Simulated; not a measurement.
The cell is Ga2AsN as one 4-atom ordering (P-4m2) on the zincblende lattice; cell and atoms were relaxed with r2SCAN. The symmetry is P-4m2 (No. 115, tetragonal); a = 3.604 Å, c = 5.064 Å in the conventional setting, 16.44 Å³ an atom. Around N lie 4 Ga at 2.06 Å; around Ga lie 2 N at 2.06 Å and 2 As at 2.36 Å; around As lie 4 Ga at 2.36 Å.

The questions ask for values computed with an electronic-structure code on this geometry. All values are calculated for a non-magnetic cell, which may be hypothetical.

Q: Is there a gap with r2SCAN, and of what kind?

A: With r2SCAN the bands overlap by 0.05 eV (counted from 1, band 23 peaks at Γ and band 24 bottoms out at M–Γ (0.90 of the way from M)): no gap.

Q: How does the gap change from r2SCAN to PBE (8×8×6)?

A: PBE gives no gap: the lowest nominally empty band dips 0.11 eV below the top of the last filled one (its bottom at M–Γ (0.90 of the way from M), the top at Γ), so the cell is a metal or semimetal at this level.

Q: Estimate the gap with PBE+SOC on 8×8×6.

A: With PBE+SOC the bands overlap by 0.04 eV (counted from 1, band 46 peaks at R and band 47 bottoms out at M–Γ (0.90 of the way from M)): no gap. Spin-orbit coupling itself accounts for +0.07 eV.

Only the levels marked +SOC include spin-orbit coupling.

Where an edge lies off the special points, it is a point of the mesh or the k point where a search put PBE's edge or least direct gap, reused for the other functionals, whose own edges may lie a little apart.

Run times: 5 timed runs behind this (inputs of 4 atoms) took 9.7 to 49 s of wall time each (median 31 s), on 2 threads (processor not recorded). Among them: PBE band structure, 9.7 s; r2SCAN single point, 17 s; r2SCAN relaxation, 31 s; PBE relaxation, 32 s. This isn't a like-for-like benchmark. The program was a development build.
